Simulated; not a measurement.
Computed with DFT PBE, scalar-relativistic, plane waves, PAW. Settings: cutoff 420 eV, Γ-centred meshes spaced at most about 0.3 Å⁻¹, and about 0.25 Å⁻¹ or finer for metals (2π included), Gaussian smearing. No spin polarisation in the final relaxations.

Temperature and zero-point effects are left out.

Two forms of SnGeO2 were relaxed alike.

A.

```cif
data_structure
_symmetry_space_group_name_H-M 'P-6m2'
_symmetry_Int_Tables_number 187
_cell_length_a 4.6616
_cell_length_b 4.6616
_cell_length_c 4.0257
_cell_angle_alpha 90.000
_cell_angle_beta 90.000
_cell_angle_gamma 120.000
_cell_volume 75.76
loop_
_atom_site_label
_atom_site_type_symbol
_atom_site_symmetry_multiplicity
_atom_site_Wyckoff_symbol
_atom_site_fract_x
_atom_site_fract_y
_atom_site_fract_z
_atom_site_occupancy
Sn1 Sn 1 b 0.00000 0.00000 0.50000 1
Ge1 Ge 1 d 0.33333 0.66667 0.50000 1
O1 O 1 a 0.00000 0.00000 0.00000 1
O2 O 1 e 0.66667 0.33333 0.00000 1
```

B.

```cif
data_structure
_symmetry_space_group_name_H-M 'P-6m2'
_symmetry_Int_Tables_number 187
_cell_length_a 3.3084
_cell_length_b 3.3084
_cell_length_c 6.1816
_cell_angle_alpha 90.000
_cell_angle_beta 90.000
_cell_angle_gamma 120.000
_cell_volume 58.59
loop_
_atom_site_label
_atom_site_type_symbol
_atom_site_symmetry_multiplicity
_atom_site_Wyckoff_symbol
_atom_site_fract_x
_atom_site_fract_y
_atom_site_fract_z
_atom_site_occupancy
Sn1 Sn 1 a 0.00000 0.00000 0.00000 1
Ge1 Ge 1 d 0.33333 0.66667 0.50000 1
O1 O 2 i 0.66667 0.33333 0.73272 1
```

**Question.** Which is lower in energy, and by how much?

**Answer.** B is lower, by 1.24 eV/atom. A has space group P-6m2 (No. 187), 18.9 Å³/atom and no gap on its mesh; B has space group P-6m2 (No. 187), 14.6 Å³/atom and no gap. The shortest distance is 2.01 Å (Sn–O) in A and 2.39 Å (Ge–O) in B. The denser one is the lower, and pressure would at first widen the difference. In A, around Sn lie 2 O at 2.01 Å and 3 Ge at 2.69 Å; Ge is surrounded by 3 Sn at 2.69 Å; O on its first site has 2 Sn at 2.01 Å and 3 O at 2.69 Å; 1 more site not described. In B, around Sn lie 6 O at 2.53 Å; Ge has 6 O at 2.39 Å; around O lie 3 Ge at 2.39 Å, 3 Sn at 2.53 Å and 1 O at 2.88 Å. Both come from invented guesses. A third cell relaxed alike, in P4mm, lies 0.36 eV/atom below the lower of the two.

The zero gap of P-6m2 at 14.6 Å³/atom may come from the functional, which often closes small gaps. A magnetic state wasn't ruled out in cells without spin, among them P-6m2 at 18.9 Å³/atom. Cells relaxed within their symmetry can be saddle points.

Time and hardware: 3 of the runs behind this (PBE cell relaxation; inputs of 4 atoms) needed 54 s to 4.2 min of wall time each, on one thread of Intel Xeon at 2.7 GHz. Launch command: `dft run input.yaml --threads 1 --pin off --max-ram 2560MiB --backend cpu --events-out ev --progress --plain --runs-dir out`. The hosts were shared with other jobs. The program was a development build.
